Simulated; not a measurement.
KF in the CsCl-type structure, relaxed with r2SCAN: it is cubic, Pm-3m (No. 221); conventional cell a = 3.179 Å, 16.06 Å³ an atom. K has 8 F at 2.75 Å; F has 8 K at 2.75 Å. The cell was then strained (x, y and z are the cube axes), with the atoms relaxed again; stress is positive in compression. Simulation only: spin-unpolarised, and no claim that this is the phase found in nature.

- Uniaxial -0.71 % along z, other directions held: r2SCAN's stress changes by +0.76 GPa along the strain and +0.09 GPa across it.
- Isotropic -1.52 % on every length: the pressure changes by +2.20 GPa, and the HSE06 gap (M → Γ) goes from 8.918 to 9.314 eV.
- Epitaxial strain of +0.63 % in the (001) plane: the free normal strain is -0.11 % and the in-plane stress changes by -0.70 GPa.
- Uniaxial strain of +0.75 % along [111], atoms relaxed: the xy stress changes by -0.054 GPa.

(1) Estimate C₁₁, C₁₂ and the bulk modulus from the uniaxial step.

(2) What bulk modulus does the isotropic step give?

(3) Give the volume deformation potential of that gap and its pressure coefficient.

(4) What do the film's normal strain and stress say about the elastic constants?

(5) How much elastic energy does the film store, with 16.06 Å³ an atom?

(6) Estimate C₄₄.

Results:

(1) With compression positive, C₁₁ ≈ −Δσ∥/ε = (-0.76)/(-0.0071) = 107 GPa and C₁₂ ≈ (-0.09)/(-0.0071) = 13 GPa; B = (C₁₁ + 2C₁₂)/3 = 44 GPa. A one-sided step carries third-order terms: it reads high by some per cent.

(2) Δ ln V = 3 ln(0.9848) = -0.0460, so B ≈ −ΔP/Δ ln V = 48 GPa, against 44 GPa from C₁₁ and C₁₂; one-sided steps of finite size carry third-order terms.

(3) a_V = ΔE_g/Δ ln V = (+0.396)/(-0.0460) = -8.62 eV; dE_g/dP = −a_V/B = +180 meV/GPa, with HSE06's gap and r2SCAN's modulus.

(4) ε⊥/ε∥ = (-0.0011)/(+0.0063) = -0.17, which linear elasticity sets to −2C₁₂/C₁₁ = -0.24 from the uniaxial step. The biaxial modulus is M = −Δσ/ε∥ = 111 GPa (C₁₁ + C₁₂ − 2C₁₂²/C₁₁ = 117 GPa).

(5) u = M ε∥² = −Δσ ε∥ = +0.70 × (+0.0063) = 0.0044 GPa, and 1 GPa Å³ is 6.2415 meV: 0.44 meV an atom. The total energies of the two runs differ by 0.43 meV an atom.

(6) A strain ε along [111] has ε_xy = ε/3 = +0.00250, an engineering shear of 2ε/3, so C₄₄ ≈ −Δσ_xy/(2ε/3) = 11 GPa, atoms relaxed.

The meshes of the hybrids are coarse, so their gaps aren't converged to the digits shown.

Time and hardware: 11 timed runs behind this (inputs of 2 atoms) needed 1.1 to 90 s of wall time each (median 5.2 s), on 2 to 4 threads of Arm Neoverse V1 or Arm Neoverse V2 (where recorded). Of these: r2SCAN single point (5 runs), 1.4 to 7.4 s each on 2 to 4 threads; r2SCAN relaxation, 6.2 s on 2 threads; HSE06 single point (2 runs), 33 to 90 s each on 2 to 4 threads. Launch command of the longest: `dft run input.yaml --threads 4 --pin off --max-ram 3686MiB --backend cpu --events-out ev --progress --plain --runs-dir out`. Each time covers all that its run computed. Some hosts were shared with other jobs. The program was a development build.
